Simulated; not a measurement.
**O: pressure up to the limit of the methods**

The task here is to estimate one member of a computed series from the others.

Method: DFT PBE, with the methods named in each step.

3 further runs of the same task are left out: 1 for a known fault of the program, 1 that didn't finish, 1 set aside as unsound or not needed.

## The structure to begin with

Symmetry: P6/mmm, No. 191, hexagonal system. The conventional cell has a = 3.946 Å, b = 3.946 Å, c = 2.447 Å, α = 90.00°, β = 90.00°, γ = 120.00°. O (site symmetry 6/mmm) is surrounded by 14 O at 2.45 to 2.59 Å. O (site symmetry -6m2) has 11 O at 2.28 to 2.59 Å as nearest neighbours.

Coordinates:

```cif
data_structure
_symmetry_space_group_name_H-M 'P 1'
_symmetry_Int_Tables_number 1
_cell_length_a 3.9464
_cell_length_b 3.9464
_cell_length_c 2.4467
_cell_angle_alpha 90.000
_cell_angle_beta 90.000
_cell_angle_gamma 120.000
_cell_volume 33.00
loop_
_atom_site_label
_atom_site_type_symbol
_atom_site_fract_x
_atom_site_fract_y
_atom_site_fract_z
_atom_site_occupancy
O1 O 0.00000 0.00000 0.00000 1
O2 O 0.33333 0.66667 0.50000 1
O3 O 0.66667 0.33333 0.50000 1
```

Whether this phase is the stable one at these pressures isn't tested.

Atoms are numbered in the order of the input: O1, O2, O3.

The first run:

input.yaml reads:

```yaml
crystal:
  lattice:
    - [3.9463645955, 0.0, 0.0]
    - [-1.9731822977, 3.4176519923, 0.0]
    - [0.0, 0.0, 2.4467460492]
  atoms:
    - { symbol: O, position: [0.0, 0.0, 0.0] }
    - { symbol: O, position: [0.3333333333, 0.6666666667, 0.5] }
    - { symbol: O, position: [0.6666666667, 0.3333333333, 0.5] }
kpoints:
  mp_grid: { grid: [10, 10, 14] }
scf:
  occupations: { method: fermi_dirac, width: 0.05 }
hamiltonian:
  xc: pbe
  pseudopotentials: { kind: paw }
output:
  forces: true
  stress: true
relax:
  f_tol: 0.005
  max_steps: 40
  cell: {}
```

Command:

```console
> dft run input.yaml --threads 1 --pin off --max-ram 3072MiB --backend cpu --events-out ev --progress --plain --runs-dir out
```

Among the steps run: Cell relaxed at zero pressure, PAW; Volume scaled by 1, PAW; Shape and atoms relaxed at 0.78 of the volume, PAW; More of the same log: shape and atoms relaxed at 0.78 of the volume; Volume scaled by 0.78, PAW; Volume scaled by 0.78, PAW (partial_waves polarizable); Shape and atoms relaxed at 0.58 of the volume, PAW; Volume scaled by 0.58, PAW; Shape and atoms relaxed at 0.5 of the volume, PAW; Volume scaled by 0.5, PAW; Shape and atoms relaxed at 0.43 of the volume, PAW; More of the same log: shape and atoms relaxed at 0.43 of the volume; Volume scaled by 0.43, PAW; Volume scaled by 0.43, PAW (level accurate).

One of the session's tables, all rows but one given; the rest of the session is left out.

```
                         method  volume over the first  volume (Å³/atom)  pressure (GPa)
                            PAW                      1             8.533            0.00
                            PAW                   0.78             6.655           46.15
                            PAW                   0.58                 ?               ?
                            PAW                    0.5             4.266          362.61
                            PAW                   0.43             3.669          601.44
           PAW (level accurate)                   0.43             3.669          602.50
PAW (partial_waves polarizable)                   0.78             6.655           46.15
```

Q: Estimate the row for PAW, 0.58 from the others.

The run gave: volume (Å³/atom): 4.949; pressure (GPa): 205.82. In the column «volume (Å³/atom)» it lies between PAW, 0.5 (4.266) and PAW, 0.78 (6.655).

Run times: 12 timed runs behind this (inputs of 3 atoms) took 1.4 to 33 s of wall time each (median 2.7 s), on one thread of Arm Neoverse V2. The hosts were shared with other jobs. The program was a development build.
